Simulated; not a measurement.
A single layer of LaSeI after relaxation:

```
La Se I
1.0
     4.30531    0.00000    0.00000
    -2.15266    3.72851    0.00000
     0.00000    0.00000   32.00000
La Se I
1 1 1
Direct
  0.00000 0.00000 0.50805
  0.33333 0.66667 0.55466
  0.33333 0.66667 0.43729
```

Method: DFT PBE+D3(BJ), scalar-relativistic, plane waves, PAW. Settings: cutoff 420 eV, Γ-centred mesh 9×9×1 on the computed 3-atom cell, Gaussian smearing of 0.02 eV; no spin polarisation. The sheet is isolated along c (Coulomb cut-off).

* Band gap on the sampled k points: 2.40 eV
* Least direct gap: 2.40 eV (nearly direct)
* Ionisation potential from the Kohn-Sham band edge: 6.90 eV (top face), 6.27 eV (bottom face)
* Electron affinity from the Kohn-Sham band edge: 4.50 eV (top face), 3.87 eV (bottom face)
* Bader charges (e): La1 1.69, Se2 -1.05, I3 -0.64

Spin-orbit coupling is left out, which matters for the bands of heavy elements. Empty f levels come out too low without a Hubbard U and can form the conduction band's edge or flat bands above it. The sheet is a generated trial structure of the 1H type, which may not exist.

Time and hardware: the PBE+D3(BJ) single point behind this (3 atoms in its input) took 71 s on 2 threads of AMD EPYC 7R43 (Zen 3), with a peak memory of 0.93 GiB. Command: `dft run input.yaml --threads 2 --pin off --max-ram 4096MiB --backend cpu --events-out ev --progress --plain --runs-dir out`. The host was shared, and the program was a development build.
